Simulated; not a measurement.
Method: DFT PBE, scalar-relativistic, plane waves, PAW. All cells share a 420 eV cutoff and Γ-centred k meshes spaced at most about 0.3 Å⁻¹ (about 0.25 or finer for metals, 2π included). Spin is collinear in cells that carry moments; the others ran without spin or lost their moments.

These are static total energies at zero pressure.

Two relaxed structures of AgCl₆:

A. (parallel moments up to 0.6 μB)

```
Ag Cl
1.0
     7.35063    0.00000    0.00000
     0.00000    7.35063    0.00000
     0.00000    0.00000    7.35063
Ag Cl
1 6
Direct
  0.00000 0.00000 0.00000
  0.13911 0.50000 0.50000
  0.50000 0.13911 0.50000
  0.86089 0.50000 0.50000
  0.50000 0.86089 0.50000
  0.50000 0.50000 0.13911
  0.50000 0.50000 0.86089
```

B. (no moments)

```
Ag Cl
1.0
    -3.67363    3.67363    3.67363
     3.67363   -3.67363    3.67363
     3.67363    3.67363   -3.67363
Ag Cl
1 6
Cartesian
  0.0000 0.0000 0.0000
  2.5812 0.0000 0.0000
  4.7660 0.0000 0.0000
  0.0000 2.5812 0.0000
  0.0000 4.7660 0.0000
  0.0000 0.0000 2.5812
  0.0000 0.0000 4.7660
```

**Question.** Which would you expect to be lower, and how large is the difference?

**Answer.** B is lower, by 297 meV/atom. A has space group Pm-3m (No. 221), 56.7 Å³/atom and no gap on its mesh; B has space group Im-3m (No. 229), 28.3 Å³/atom and no gap. Counting Cl atoms around Ag (those within 1.25 times the shortest such distance or 1.15 times the sum of covalent radii; the shortest distance is added where it is long for a bond), A has Ag 24 from 5.3 Å and B has Ag 6. A and B both hold Cl–Cl pairs. Their magnetic states differ too. Even the lower one lies +0.04 eV/atom against the reference forms of the elements (uncorrected), a margin that errors in the energy of the gaseous reference can exceed. In A, Ag has 24 Cl at 5.30 Å (long contacts); Cl is surrounded by 1 Cl at 2.05 Å, 4 Cl at 3.75 Å, 4 Ag at 5.30 Å and 9 Cl at 5.31–5.40 Å. In B, Ag has 6 Cl at 2.58 Å; Cl is surrounded by 1 Cl at 2.18 Å and 1 Ag at 2.58 Å. Both come from invented guesses.

No dispersion correction is applied, so the spacing and binding between layers, chains or molecules are poorly described (Pm-3m), and this can change margins and order among such cells. In Im-3m an odd number of electrons in the primitive cell allows no gap without spin; a larger cell or a magnetic state could open one. A magnetic state wasn't ruled out in cells without spin, among them Im-3m. The magnetic state reached may not be the lowest. Cells relaxed within their symmetry can be saddle points. Some candidate types were left out of the draw beforehand, so a known form may be missing.
